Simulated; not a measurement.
The calculation used an electronic-structure code, DFT PBE, scalar-relativistic, plane waves, PAW. Cutoff 420 eV, Γ-centred meshes of about 0.25 Å⁻¹ or finer for metals and 0.3 Å⁻¹ for insulators (2π included), Gaussian smearing. These runs have no spin polarisation.

This relaxed Ti2As2Se cell comes from a structure search over trial cells.

```cif
data_structure
_symmetry_space_group_name_H-M 'P4/mbm'
_symmetry_Int_Tables_number 127
_cell_length_a 7.0816
_cell_length_b 7.0816
_cell_length_c 3.4606
_cell_angle_alpha 90.000
_cell_angle_beta 90.000
_cell_angle_gamma 90.000
_cell_volume 173.55
loop_
_atom_site_label
_atom_site_type_symbol
_atom_site_symmetry_multiplicity
_atom_site_Wyckoff_symbol
_atom_site_fract_x
_atom_site_fract_y
_atom_site_fract_z
_atom_site_occupancy
Ti1 Ti 4 g 0.15663 0.65663 0.00000 1
As1 As 4 h 0.36420 0.86420 0.50000 1
Se1 Se 2 a 0.50000 0.50000 0.00000 1
```

Question: Does it survive phonon and random-displacement tests?

Answer: As far as tested, yes. The phonons on a 1×1×2 q mesh of the computed 10-atom cell show no imaginary mode. (Phonon run: 6×6×10 k mesh, Gaussian smearing of 0.10 eV.) After random moves of the atoms it relaxes back. The optical modes at Γ run from 85 to 266 cm⁻¹, and the highest mode on the mesh lies at 274 cm⁻¹. Ti has 2 Se at 2.67 Å and 6 As at 2.70 Å; As has 6 Ti at 2.70 Å, 1 As at 2.72 Å and 4 Se at 3.25 Å; Se is surrounded by 4 Ti at 2.67 Å, 8 As at 3.25 Å and 2 Se at 3.46 Å.

Phonons of metals hang on the k mesh and the smearing.

Wall-clock times, where recorded: PBE cell relaxation (10 atoms), 5.4 min on one thread; PBE phonon run, 21 min on 3 threads. They ran on Arm Neoverse V1. Launch command of the longer: `dft run input.yaml --threads 3 --pin off --max-ram 7680MiB --backend cpu --events-out ev --progress --plain --runs-dir out`. Each time covers all that its run computed. The hosts were shared with other jobs. The program was a development build.
